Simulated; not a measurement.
# Calculated with an electronic-structure code: K$_{3}$ClO, settings compared

The command:

```bash
dft run input.yaml --threads 1 --pin off --max-ram 2560MiB --backend cpu --events-out ev --progress --plain --runs-dir out
```

input.yaml:

```yaml
crystal:
  lattice:
    - [5.152926, 0.0, 0.0]
    - [0.0, 5.152926, 0.0]
    - [0.0, 0.0, 5.152926]
  atoms:
    - { symbol: O, position: [0.0, 0.0, 0.0] }
    - { symbol: Cl, position: [0.5, 0.5, 0.5] }
    - { symbol: K, position: [0.5, 0.0, 0.0] }
    - { symbol: K, position: [0.0, 0.5, 0.0] }
    - { symbol: K, position: [0.0, 0.0, 0.5] }
  symmetry: { tolerance: 0.0003 }
kpoints:
  mp_grid: { grid: [4, 4, 4], shift: [0, 0, 0] }
magnetization:
  spin_polarized: false
scf:
  occupations: { method: fermi_dirac }
hamiltonian:
  pseudopotentials: { kind: paw }
  xc: pbe
basis:
  ecutwfc: 420
output:
  forces: true
  stress: true
  eigenvalues: true
  write_density: true
  write_potential: true
  elf: true
  volumetric_format: npy
relax:
  max_steps: 40
  cell: {}
```

Origin of the cell: a known structure type with other elements, at an estimated volume, so it need not be a known compound.

The smearing width isn't typed, so it takes its default of 0.1 eV.

Output of this run (shortened):

```
Pseudopotentials: kind: paw
Pseudopotential: O, paw, valence charge 6, recommended cutoff 420 eV (normal), O.paw
Pseudopotential: Cl, paw, valence charge 7, recommended cutoff 420 eV (normal), Cl.paw
Pseudopotential: K, paw, valence charge 9, recommended cutoff 420 eV (normal), K.paw
Functional definition: PBE
  exchange = pbe_x(kappa = kappa, mu = beta*pi^2/3)
  correlation = pbe_c(beta = beta)
Crystal: 5 atoms, lattice volume = 136.824 Å³
Basis set: ecut = 420 eV, 2721 PW (Γ), exchange–correlation on 72×72×72 points (8 copies of the dense FFT grid, shifted against one another)
Bands: 25, of which v1, the nominal top of the filled ones, is band 20 counted from 1 (19 counted from 0)
Symmetry: 48 space group operations
Space group: Pm-3m (ITA 221), of the structure as read, at distance tolerance 1.5e-3 Å
[… 7 lines left out …]
Initial density: superposition of atomic densities (neutral atoms: chi_scale 0, normalization atom), corrected by the library's trained network
Functional: x = pbe(κ = 0.804, μ = 0.219515), c = pbe(β = 0.066725)
SCF iter   1: F=—  HF=-6264.708568 eV  Δρ=1.08e-3  dr2=4.29e-3
SCF iter   2: F=—  HF=-6264.706278 eV  Δρ=5.95e-4  dr2=9.31e-4
SCF iter   3: F=—  HF=-6264.706266 eV  Δρ=4.14e-4  dr2=4.04e-4
SCF iter   4: F=—  HF=-6264.706244 eV  Δρ=3.60e-4  dr2=1.75e-4
SCF iter   5: F=—  HF=-6264.706229 eV  Δρ=1.12e-4  dr2=2.00e-5
SCF iter   6: F=—  HF=-6264.705809 eV  Δρ=1.63e-5  dr2=4.50e-7
SCF iter   7: F=-6264.705809 eV  HF=-6264.705809 eV  Δρ=3.53e-6  dr2=1.96e-8
relax step   1: F+E_penalty+E_count = -6264.705810 eV  Δ(F+E_penalty+E_count) = +0.000e0 eV  max|allowed force component| = 0.0 eV/Å  Δτ_max = 0.0000 Å  P = +0.817 GPa  Ω = 136.824 Å³  (7 SCF […]
relax step   2: F+E_penalty+E_count = -6264.715479 eV  Δ(F+E_penalty+E_count) = -9.670e-3 eV  max|allowed force component| = 0.0 eV/Å  Δτ_max = 0.0000 Å  P = +0.189 GPa  Ω = 140.606 Å³  energ […]
relax step   3: F+E_penalty+E_count = -6264.715581 eV  Δ(F+E_penalty+E_count) = -1.016e-4 eV  max|allowed force component| = 0.0 eV/Å  Δτ_max = 0.0000 Å  P = +0.010 GPa  Ω = 141.783 Å³  energ […]
relax step   4: F+E_penalty+E_count = -6264.718894 eV  Δ(F+E_penalty+E_count) = -3.314e-3 eV  max|allowed force component| = 0.0 eV/Å  Δτ_max = 0.0000 Å  P = +0.049 GPa  Ω = 141.783 Å³  stress off target by 4.92e-2 GPa […]
SCF 4 converged in 7 iterations: F = -6264.718894 eV  dr2 = 2.98e-11
basis re-selected at this cell: Δ(F+E_penalty+E_count) = -3.314e-3 eV, ΔP = +0.039 GPa vs the last step (what re-selecting the basis moved, of the pressure what is left beyond the Pulay corre […]
SCF converged after 7 iterations
Free energy (F): -6264.718894 eV
Harris-Foulkes:  -6264.718894 eV  (|F-HF|=2.73e-12)
Internal energy: -6264.717617 eV  (E = F + TS)
E sigma→0 (E₀):  -6264.718256 eV
Entropy (-TS):   -0.001278 eV (-0.256 meV/atom)
Fermi energy:    4.864717 eV
--- Per-component energies (eV) ---
  E_band       = -343.070905
  E_kinetic    = 1099.487155
  E_local      = -2499.096478  (includes V_loc(G=0)·N_el)
  E_nonlocal   = 114.599206
  E_hartree    = 887.096671
  E_xc         = -588.644297
  E_vxc        = -713.686855  (∫ρ·V_xc dr)
  E_paw        = -3162.338911  (= ΣΔE_a)
  E_vpaw       = -118.569891  (= ΣTr[D̂ρ^β])
  E_aug_tail   = 0.002465  (compensation charges beyond the density's cutoff)
  E_ewald      = -2115.823428
  E_smearing   = -0.001278  (= −TS)
  Σ components = -6264.718894   (vs F -6264.718894, Δ=0.00e0)
--- Forces (eV/Å), atoms counted from 1 ---
  atom   1  O      0.000000     0.000000    -0.000000
  atom   2  Cl     0.000000    -0.000000     0.000000
  atom   3  K      0.000000    -0.000000     0.000000
  atom   4  K      0.000000     0.000000    -0.000000
  atom   5  K      0.000000     0.000000     0.000000
  max |Σ_I F_I| component: 0.0 eV/Å
--- Stress (GPa, compression-positive) ---
        0.049225      -0.000000       0.000000
       -0.000000       0.049225       0.000000
        0.000000       0.000000       0.049225
  P = ⅓ Tr σ = 0.0492 GPa (0.492 kbar)
--- Relaxed structure (3 steps of the walk, 3 accepted, 1 SCFs on fresh bases) ---
  F+E_penalty+E_count = -6264.718894 eV   max|allowed force component| = 0.0 eV/Å   (the final SCF, on the basis selected at the relaxed cell)
  cell:  # Å, volume = 141.7829 Å³
    - [5.214444, 0.0, 0.0]
    - [0.0, 5.214444, 0.0]
    - [0.0, 0.0, 5.214444]
  atoms:
    - { symbol: O, position: [0.0, 0.0, 0.0] }
    - { symbol: Cl, position: [0.500000, 0.500000, 0.500000] }
    - { symbol: K, position: [0.500000, 0.0, 0.0] }
    - { symbol: K, position: [0.0, 0.500000, 0.0] }
    - { symbol: K, position: [0.0, 0.0, 0.500000] }
```

The same input was run again with these changes:

1. `kpoints.mp_grid.grid` [4, 4, 4] → [3, 3, 3]; `scf.lower_state_search` default → light; `scf.occupations.method` fermi_dirac → tetrahedron_uncorrected
2. `hamiltonian.dispersion` default → d4; `kpoints.mp_grid.grid` [4, 4, 4] → [1, 1, 1]; `scf.occupations.method` fermi_dirac → tetrahedron_uncorrected
3. `scf.lower_state_search` default → "off"; `hamiltonian.dispersion` default → d3bj
4. `scf.convergence.dr2_threshold` default → 1.0e-11

| run | end | SCF iterations | volume (Å³/atom) | max force component (eV/Å) | moment (μB) | ΔE(σ→0) (meV/atom) |
| --- | --- | --- | --- | --- | --- | --- |
| base | converged | 26 | 28.36 | 0.000 | – | 0 |
| 1 | converged | 28 | 28.37 | 0.000 | – | 1.04 |
| 2 | SCF not converged | 215 | – | – | – | – |
| 3 | converged | 25 | 27.01 | 0.000 | – | – |
| 4 | converged | 35 | 28.36 | 0.000 | – | 0.00 |

Energies are compared only where functional, datasets, charge and starting cell are the same.

Caveats of the base run: the relaxation held the start's symmetry, so the end may be a saddle point.

Run 1: forces and stress under tetrahedra may miss the slope of the energy.

Time of the base run: 12 s on 1 thread of Intel(R) Xeon(R) Platinum 8488C (Sapphire Rapids), on a shared host, peak memory 0.43 GiB, from the program's own first density.
